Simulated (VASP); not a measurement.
Input of a VASP 6.6.1 run:

The input INCAR:

```
SYSTEM = HPbO2
PREC = Accurate ; ENCUT = 520
EDIFF = 1E-7 ; ISMEAR = 0
SIGMA = 0.1 ; LREAL = .False.
LASPH = .True. ; NELM = 100
ALGO = Normal ; ISIF = 2
LWAVE = .False. ; LCHARG = .False.
GGA = PE ; NBANDS = 22
```

KPOINTS

```
regular mesh
0
Gamma
  6 6 4
  0 0 0
```

File POSCAR:

```
HPbO2
1.0
    3.1146130405      0.0000000000      0.0000000000
    0.0000000000      3.1146130405      0.0000000000
    0.0000000000      0.0000000000      6.1008069912
H Pb O
1 1 2
Direct
    0.5000000000      0.5000000000      0.5000000000
    0.0000000000      0.0000000000      0.0000000000
    0.0000000000      0.0000000000      0.3463086346
    0.0000000000      0.0000000000      0.6536913654
```

Potentials or basis: VASP PAW PBE potentials, release 64 (H, Pb_d, O).

Command:

```console
$ cat potpaw_PBE.64/H/POTCAR potpaw_PBE.64/Pb_d/POTCAR potpaw_PBE.64/O/POTCAR > POTCAR
$ mpirun -np 1 vasp_std > vasp.out
```

Estimate the pressure.

-0.1 GPa.

What does it give for the band gap on the k mesh?

None (metal or under the smearing width).

Predict the largest force.

0.094 eV/Å.

Stress tensor (GPa, compression positive):
```
-0.34  0.00  0.00
 0.00 -0.34  0.00
 0.00  0.00  0.50
```

Caveat: an odd number of electrons without spin polarisation forces a metal; a magnetic or distorted state may lie lower. Spin-orbit coupling is left out, which matters for the levels of Pb.

Cost: the PBE single point behind this (4 atoms in its input) took 32 s of wall time on one MPI rank of Intel Xeon Platinum 8488C (Sapphire Rapids). The host was shared with other jobs, which can slow a run.
